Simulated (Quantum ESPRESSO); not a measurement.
# GaP (F-43m): tuning a phonon run for speed

Wanted: the cheapest sound settings for the phonons of GaP (F-43m).

Method: DFT LDA, scalar-relativistic, plane waves, PseudoDojo norm-conserving pseudopotentials, in Quantum ESPRESSO 7.5.

### 1. Set-up

Symmetry: F-43m, No. 216, cubic system. The conventional cell has a = 5.451 Å, b = 5.451 Å, c = 5.451 Å, α = 90.00°, β = 90.00°, γ = 90.00°. Nearest to Ga lie 4 P at 2.36 Å. P has 4 Ga at 2.36 Å nearest. Farther neighbours are not listed.

### 2. A first look

A cheap run with smearing and empty bands tells whether the crystal has a gap, which decides between fixed occupations and smearing later on.

Input file probe.in:

```
 &control
    calculation='scf',
    prefix='x',
    outdir='./tmp',
    pseudo_dir='./pseudo',
    tprnfor=.true.,
    tstress=.true.,
    verbosity='high',
 /
 &system
    ibrav=2,
    celldm(1)=10.29995224,
    nat=2,
    ntyp=2,
    ecutwfc=80.0,
    occupations='smearing',
    smearing='gaussian',
    degauss=0.01,
 /
 &electrons
    conv_thr=1.0d-07,
    mixing_beta=0.7,
    electron_maxstep=100,
 /
ATOMIC_SPECIES
 Ga     69.7230  Ga.upf
 P      30.9738  P.upf
ATOMIC_POSITIONS crystal
 Ga     0.000000000   0.000000000   0.000000000
 P      0.250000000   0.250000000   0.250000000
K_POINTS automatic
 6 6 6 0 0 0
```

Started as:

```
OMP_NUM_THREADS=1 mpirun -n 32 pw.x -nk 16 -in probe.in > probe.out
```

Output:

```text
[banners, grids, parts of the stress and lines that vanish by symmetry left out]
Program PWSCF v.7.5
     Parallelization info
     --------------------
[...]
kinetic-energy cutoff     =      80.0000  Ry
     charge density cutoff     =     320.0000  Ry
     scf convergence threshold =      1.0E-07
[...]
Exchange-correlation= SLA  PW   NOGX NOGC
                           (   1   4   0   0   0   0   0)
[...]
24 Sym. Ops. (no inversion) found
[...]
(     0          1          0      )
                  (     0          0          1      )
[...]
(  0.0000000  1.0000000  0.0000000 )
                  (  0.0000000  0.0000000  1.0000000 )
[...]
(     1          0         -1      )
                  (     0          0         -1      )
[...]
(  0.0000000  1.0000000  0.0000000 )
[...]
(    -1          0          1      )
                  (    -1          0          0      )
[...]
(  0.0000000  0.0000000  1.0000000 )
                  (  0.0000000 -1.0000000  0.0000000 )
[...]
number of k points=    16  Gaussian smearing, width (Ry)=  0.0100
[...]
End of self-consistent calculation
[...]
the Fermi energy is     8.2343 ev
!    total energy              =    -166.69658619 Ry
[...]
convergence has been achieved in   6 iterations
[...]
atom    1 type  1   force =     0.00000000    0.00000000   -0.00000000
     atom    2 type  2   force =    -0.00000000   -0.00000000    0.00000000
[...]
Total force =     0.000000     Total SCF correction =     0.000000
[...]
total   stress  (Ry/bohr**3)                   (kbar)     P=      -29.10
[...]
XML data file, charge density, pseudopotentials, collected wavefunctions

   JOB DONE.
```

Elapsed: 2 s, on 32 MPI ranks of Arm Neoverse N1, host not shared.

Numbers from this step:

| Property | Result |
| --- | --- |
| volume per atom | 20.24 Å³ |
| pressure | -2.91 GPa |
| gap on the k-mesh | 1.498 eV |

A gap of 1.5 eV opens on this mesh, so the crystal is taken as an insulator; the start stands at -2.9 GPa.

### 3. Relaxation

The relaxation runs at a cutoff a fifth above that of the response, since stress converges more slowly with the basis than frequencies do. Forces and stress are brought to rest with tight thresholds.

Input file relax.in:

```
 &control
    calculation='vc-relax',
    prefix='x',
    outdir='./tmp',
    pseudo_dir='./pseudo',
    tprnfor=.true.,
    tstress=.true.,
    forc_conv_thr=2.0d-05,
    etot_conv_thr=1.0d-07,
    nstep=40,
 /
 &system
    ibrav=2,
    celldm(1)=10.29995224,
    nat=2,
    ntyp=2,
    ecutwfc=96,
    occupations='fixed',
    nbnd=11,
 /
 &electrons
    conv_thr=1.0d-11,
    mixing_beta=0.7,
    electron_maxstep=100,
 /
 &ions
 /
 &cell
    press_conv_thr=0.2,
 /
ATOMIC_SPECIES
 Ga     69.7230  Ga.upf
 P      30.9738  P.upf
ATOMIC_POSITIONS crystal
 Ga     0.000000000   0.000000000   0.000000000
 P      0.250000000   0.250000000   0.250000000
K_POINTS automatic
 8 8 8 0 0 0
```

Started as:

```
OMP_NUM_THREADS=1 mpirun -n 32 pw.x -nk 16 -in relax.in > relax.out
```

Output:

```text
[banners, grids, parts of the stress and lines that vanish by symmetry left out]
[banner, memory and clock lines left out]
Program PWSCF v.7.5

[...]
kinetic-energy cutoff     =      96.0000  Ry
     charge density cutoff     =     384.0000  Ry
     scf convergence threshold =      1.0E-11
[...]
energy convergence thresh.=      1.0E-07
     force convergence thresh. =      2.0E-05
     press convergence thresh. =      2.0E-01
     Exchange-correlation= SLA  PW   NOGX NOGC
                           (   1   4   0   0   0   0   0)
[...]
24 Sym. Ops. (no inversion) found
[...]
number of k points=    29
[...]
End of self-consistent calculation
[...]
highest occupied, lowest unoccupied level (ev):     7.3597    8.8595
!    total energy              =    -166.69775683 Ry
[...]
convergence has been achieved in  10 iterations
[...]
atom    1 type  1   force =     0.00000000   -0.00000000    0.00000000
     atom    2 type  2   force =     0.00000000   -0.00000000   -0.00000000
     Total force =     0.000000     Total SCF correction =     0.000000
[...]
total   stress  (Ry/bohr**3)                   (kbar)     P=      -29.10
[...]
number of bfgs steps    =   0
[...]
CELL_PARAMETERS (alat= 10.29995224)
[...]
ATOMIC_POSITIONS (crystal)
Ga               0.0000000000        0.0000000000       -0.0000000000
P                0.2500000000        0.2500000000        0.2500000000
[...]
New effective cutoffs (rho, wfc):  386.36   96.94
[...]
End of self-consistent calculation
[...]
highest occupied, lowest unoccupied level (ev):     7.5559    9.0336
!    total energy              =    -166.69839489 Ry
[...]
convergence has been achieved in   7 iterations
[...]
atom    1 type  1   force =    -0.00000000   -0.00000000    0.00000000
     atom    2 type  2   force =     0.00000000    0.00000000   -0.00000000
     Total force =     0.000000     Total SCF correction =     0.000000
[...]
total   stress  (Ry/bohr**3)                   (kbar)     P=      -17.27
[...]
number of bfgs steps    =   1
[...]
CELL_PARAMETERS (alat= 10.29995224)
[...]
ATOMIC_POSITIONS (crystal)
Ga               0.0000000000       -0.0000000000       -0.0000000000
P                0.2500000000        0.2500000000        0.2500000000
[...]
New effective cutoffs (rho, wfc):  391.89   98.32
[...]
End of self-consistent calculation
[...]
highest occupied, lowest unoccupied level (ev):     7.8428    9.2779
!    total energy              =    -166.69871299 Ry
[...]
convergence has been achieved in   9 iterations
[...]
atom    1 type  1   force =    -0.00000000   -0.00000000    0.00000000
     atom    2 type  2   force =     0.00000000    0.00000000   -0.00000000
     Total force =     0.000000     Total SCF correction =     0.000000
[...]
total   stress  (Ry/bohr**3)                   (kbar)     P=        1.15
[...]
number of bfgs steps    =   2
[...]
CELL_PARAMETERS (alat= 10.29995224)
[...]
ATOMIC_POSITIONS (crystal)
[...]
New effective cutoffs (rho, wfc):  391.54   98.24
[...]
End of self-consistent calculation
[...]
highest occupied, lowest unoccupied level (ev):     7.8248    9.2627
!    total energy              =    -166.69871431 Ry
[...]
convergence has been achieved in   7 iterations
[...]
atom    1 type  1   force =     0.00000000    0.00000000    0.00000000
     atom    2 type  2   force =    -0.00000000   -0.00000000   -0.00000000
     Total force =     0.000000     Total SCF correction =     0.000000
[...]
total   stress  (Ry/bohr**3)                   (kbar)     P=       -0.04
[...]
number of bfgs steps    =   3
[...]
small trust_radius: resetting bfgs history
[...]
CELL_PARAMETERS (alat= 10.29995224)
[...]
ATOMIC_POSITIONS (crystal)
[...]
New effective cutoffs (rho, wfc):  391.55   98.24
[...]
End of self-consistent calculation
[...]
highest occupied, lowest unoccupied level (ev):     7.8251    9.2629
!    total energy              =    -166.69871431 Ry
[...]
convergence has been achieved in   4 iterations
[...]
atom    1 type  1   force =     0.00000000   -0.00000000   -0.00000000
     atom    2 type  2   force =    -0.00000000    0.00000000    0.00000000
     Total force =     0.000000     Total SCF correction =     0.000000
[...]
total   stress  (Ry/bohr**3)                   (kbar)     P=       -0.02
[...]
bfgs converged in   5 scf cycles and   4 bfgs steps
[...]
End of BFGS Geometry Optimization
     Final enthalpy           =    -166.6987143098 Ry
     File ./tmp/x.bfgs deleted, as requested
[...]
CELL_PARAMETERS (alat= 10.29995224)
[...]
ATOMIC_POSITIONS (crystal)
Ga               0.0000000000        0.0000000000       -0.0000000000
P                0.2500000000        0.2500000000        0.2500000000
[...]
Final scf calculation at the relaxed structure.
[...]
kinetic-energy cutoff     =      96.0000  Ry
     charge density cutoff     =     384.0000  Ry
     scf convergence threshold =      1.0E-13
[...]
press convergence thresh. =      2.0E-01
     Exchange-correlation= SLA  PW   NOGX NOGC
                           (   1   4   0   0   0   0   0)
[...]
24 Sym. Ops. (no inversion) found
[...]
number of k points=    29
[...]
c_bands:  1 eigenvalues not converged
[...]
End of self-consistent calculation
[...]
highest occupied, lowest unoccupied level (ev):     7.8251    9.2629
!    total energy              =    -166.69871222 Ry
[...]
convergence has been achieved in  12 iterations
[...]
atom    1 type  1   force =     0.00000000   -0.00000000   -0.00000000
     atom    2 type  2   force =    -0.00000000    0.00000000    0.00000000
     Total force =     0.000000     Total SCF correction =     0.000000
[...]
total   stress  (Ry/bohr**3)                   (kbar)     P=       -0.02
[...]
XML data file, charge density, pseudopotentials, collected wavefunctions
```

Run time: 13 s. Hardware: 32 MPI ranks.

The steps of the relaxation:

| step | energy less that of the first step (eV) | largest force (eV/Å) | pressure (GPa) | volume (Å³) |
| --- | --- | --- | --- | --- |
| 1 | 0.0000 | 0.0000 | -2.91 | 40.48 |
| 2 | -0.0087 | 0.0000 | -1.73 | 39.88 |
| 3 | -0.0130 | 0.0000 | 0.11 | 39.04 |
| 4 | -0.0130 | 0.0000 | 0.00 | 39.09 |
| 5 | -0.0130 | 0.0000 | 0.00 | 39.09 |
| 6 | -0.0130 | 0.0000 | 0.00 | 39.09 |

| conventional cell, symmetrised | before | after | change |
| --- | --- | --- | --- |
| a (Å) | 5.451 | 5.387 | -1.2 % |
| b (Å) | 5.451 | 5.387 | -1.2 % |
| c (Å) | 5.451 | 5.387 | -1.2 % |
| volume (Å³/atom) | 20.24 | 19.55 | -3.4 % |

Final coordinates:

```
Ga P
1.0
    -2.69373    0.00000    2.69373
     0.00000    2.69373    2.69373
    -2.69373    2.69373    0.00000
Ga P
1 1
Direct
  0.00000 0.00000 0.00000
  0.25000 0.25000 0.25000
```

The last row of the table of steps is pw.x's closing run on a basis chosen anew for the final cell, so its energy can jump.

Read from the output:

```
volume per atom   : 19.55 Å³
pressure          : -0.002 GPa
gap on the k-mesh : 1.438 eV
```

The volume changes by -3.4 % from the cell with which this run began.

### 4. Ground state

The response is built on this ground state, so it is converged far tighter than an energy would need. With a gap, occupations are fixed, which also allows the response to an electric field.

Input file scf.in:

```
 &control
    calculation='scf',
    prefix='x',
    outdir='./tmp',
    pseudo_dir='./pseudo',
    tprnfor=.true.,
    tstress=.true.,
 /
 &system
    ibrav=2,
    celldm(1)=10.18082769,
    nat=2,
    ntyp=2,
    ecutwfc=80.0,
    occupations='fixed',
    nbnd=11,
 /
 &electrons
    conv_thr=1.0d-12,
    mixing_beta=0.7,
    electron_maxstep=100,
 /
ATOMIC_SPECIES
 Ga     69.7230  Ga.upf
 P      30.9738  P.upf
ATOMIC_POSITIONS crystal
 Ga     0.000000000   0.000000000   0.000000000
 P      0.250000000   0.250000000   0.250000000
K_POINTS automatic
 8 8 8 0 0 0
```

Started as:

```
OMP_NUM_THREADS=1 mpirun -n 32 pw.x -nk 16 -in scf.in > scf.out
```

Output:

```text
[banners, grids, parts of the stress and lines that vanish by symmetry left out]
[banner, memory and clock lines left out]
Program PWSCF v.7.5

[...]
kinetic-energy cutoff     =      80.0000  Ry
     charge density cutoff     =     320.0000  Ry
     scf convergence threshold =      1.0E-12
[...]
Exchange-correlation= SLA  PW   NOGX NOGC
                           (   1   4   0   0   0   0   0)
[...]
24 Sym. Ops. (no inversion) found
[...]
number of k points=    29
[...]
End of self-consistent calculation
[...]
highest occupied, lowest unoccupied level (ev):     7.8252    9.2629
!    total energy              =    -166.69867242 Ry
[...]
convergence has been achieved in  10 iterations
[...]
atom    1 type  1   force =    -0.00000000    0.00000000   -0.00000000
     atom    2 type  2   force =     0.00000000   -0.00000000    0.00000000
     Total force =     0.000000     Total SCF correction =     0.000000
[...]
total   stress  (Ry/bohr**3)                   (kbar)     P=       -0.29
[...]
XML data file, charge density, pseudopotentials, collected wavefunctions
```

The job ended after 3.4 s (32 MPI ranks; 1.7 min of CPU time).

Numbers from this step:

| Quantity | Value |
| --- | --- |
| pressure | -0.02900 GPa |

The cell stands at -0.029 GPa, close enough for phonons.

### 5. Self-consistent run for the response, 32 ranks, 16 pools

Pools split the k-points with little communication; ranks inside a pool split plane waves and need many exchanges.

scf.in is that of step 4.

Output:

```text
[banners, grids, parts of the stress and lines that vanish by symmetry left out]
[banner, memory and clock lines left out]
Program PWSCF v.7.5

[...]
kinetic-energy cutoff     =      80.0000  Ry
     charge density cutoff     =     320.0000  Ry
     scf convergence threshold =      1.0E-12
[...]
Exchange-correlation= SLA  PW   NOGX NOGC
                           (   1   4   0   0   0   0   0)
[...]
24 Sym. Ops. (no inversion) found
[...]
number of k points=    29
[...]
End of self-consistent calculation
[...]
highest occupied, lowest unoccupied level (ev):     7.8252    9.2629
!    total energy              =    -166.69867242 Ry
[...]
convergence has been achieved in  10 iterations
[...]
atom    1 type  1   force =    -0.00000000    0.00000000   -0.00000000
     atom    2 type  2   force =     0.00000000   -0.00000000    0.00000000
     Total force =     0.000000     Total SCF correction =     0.000000
[...]
total   stress  (Ry/bohr**3)                   (kbar)     P=       -0.29
[...]
XML data file, charge density, pseudopotentials, collected wavefunctions
```

Elapsed: 3.4 s, on 32 MPI ranks.

(Continued in part 2 of 6.)

[Host names and launcher messages were left out of these logs when they were recorded.]

[Logs are printed without paths, hosts, clocks, repeated set-up lines and the standing remarks that a program may print on its own settings, such as how far it seeks lower states.]

[Hosts, paths, dates, database ids (printed as entryN), source tags and the programs' standing remarks are cut or masked in the printed files.]
